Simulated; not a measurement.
# InGaN2: the band gap up the ladder of functionals

An exercise on one series of results from a longer session: the logs are not shown, and one member is left open.

The runs shown are made with an electronic-structure code. PAW datasets, plane waves. Values at 0 K without nuclear motion; spin polarisation is off, and the phase may be a hypothetical one.

### The system as given

The cell was relaxed beforehand with r2SCAN.

The symmetry is P3m1 (No. 156, trigonal); a = 3.359 Å, c = 11.012 Å in the conventional setting, 13.45 Å³ an atom. Ga has 4 N at 1.94–2.03 Å; In has 4 N at 2.10–2.15 Å; Ga has 4 N at 1.92–2.03 Å; In has 4 N at 2.11–2.18 Å; N has 4 Ga at 1.94–2.03 Å.

The structure in full:

```
CELL_PARAMETERS angstrom
3.35911 0.00000 0.00000
-1.67956 2.90908 0.00000
0.00000 0.00000 11.01181
ATOMIC_POSITIONS crystal
Ga 0.33333 0.66667 0.01151
In 0.33333 0.66667 0.48986
Ga 0.66667 0.33333 0.24122
In 0.66667 0.33333 0.76024
N 0.33333 0.66667 0.18812
N 0.33333 0.66667 0.68496
N 0.66667 0.33333 0.41598
N 0.66667 0.33333 0.95811
```

The first run:

input.yaml

```yaml
crystal:
  lattice:
    - [3.359111139, 0.0, 0.0]
    - [-1.6795555695, 2.9090755805, 0.0]
    - [0.0, 0.0, 11.0118143201]
  atoms:
    - { symbol: Ga, position: [0.3333333333, 0.6666666667, 0.0115127097] }
    - { symbol: In, position: [0.3333333333, 0.6666666667, 0.4898596386] }
    - { symbol: Ga, position: [0.6666666667, 0.3333333333, 0.2412214886] }
    - { symbol: In, position: [0.6666666667, 0.3333333333, 0.7602428086] }
    - { symbol: "N", position: [0.3333333333, 0.6666666667, 0.18812071] }
    - { symbol: "N", position: [0.3333333333, 0.6666666667, 0.6849564621] }
    - { symbol: "N", position: [0.6666666667, 0.3333333333, 0.4159770831] }
    - { symbol: "N", position: [0.6666666667, 0.3333333333, 0.9581090995] }
kpoints:
  mp_grid: { grid: [12, 12, 2] }
  band_path:
    path:
      - [[0.0, 0.0, 0.0], [0.5, 2.226913645453e-17, 1.295421862674e-34], [0.3333333333333, 0.3333333333333, 4.950282622722e-34], [0.0, 0.0, 0.0], [1.252509107081e-52, -1.048106128419e-51, 0.5], [0.5, 2.226913645453e-17, 0.5], [0.3333333333333, 0.3333333333333, 0.5], [1.252509107081e-52, -1.048106128419e-51, 0.5]]
      - [[0.5, 2.226913645453e-17, 0.5], [0.5, 2.226913645453e-17, 1.295421862674e-34]]
      - [[0.3333333333333, 0.3333333333333, 0.5], [0.3333333333333, 0.3333333333333, 4.950282622722e-34]]
    npoints: 10
hamiltonian:
  xc: pbe
scf:
  occupations: { method: fermi_dirac, width: 0.02 }
  n_extra_bands: 6
output:
  forces: true
  stress: true
  eigenvalues: true
```

Command:

```sh
$ dft run input.yaml --threads 2 --pin off --max-ram 29491MiB --backend cpu --events-out ev --progress --plain --runs-dir out
```

Steps of the session up to this table: Band structure with PBE; Single point with r2SCAN; HSE06; PBE+SOC; PBE0 at the same geometry.

One table of the session follows, with a row left open; its other results are not shown here.

| level | gap (eV) |
| --- | --- |
| PBE | 0.27 |
| r2SCAN | 0.57 |
| HSE06 | ? |
| PBE+SOC | 0.27 |
| PBE0 | 1.95 |

**Question.** Estimate the row for HSE06.

**Answer.** gap (eV): 1.30. In the column «gap (eV)» it lies between r2SCAN (0.57) and PBE0 (1.95).

Meshes: PBE 12×12×2, r2SCAN 12×12×2, HSE06 6×6×2, PBE+SOC 12×12×2, PBE0 6×6×2

In words: PBE+SOC gives the least gap, 0.27 eV, and PBE0 the largest, 1.95 eV. Against HSE06, PBE is short by 1.03 eV, at 21 % of it, and r2SCAN 44 %. PBE0 lies 0.65 eV above HSE06, which differs from it by screening the long-range exchange.

To keep in mind: Warnings in the runs' records: stress scf threshold loose, stress exchange threshold loose.

Run times: 5 timed runs behind this (inputs of 8 atoms) took 9.3 to 71 s of wall time each (median 18 s), on 2 threads of AMD EPYC 7R13 (Zen 3), plus one NVIDIA H100 GPU for 3 of the runs. For example: PBE band structure, 13 s on 2 threads; r2SCAN single point, 18 s on 2 threads; HSE06 single point, 62 s on one NVIDIA H100 GPU, with 2 threads; PBE0 single point, 71 s on one NVIDIA H100 GPU, with 2 threads. The times give a sense of scale, and aren't a controlled comparison. The hosts were shared, so the times are rough. The program was a development build.
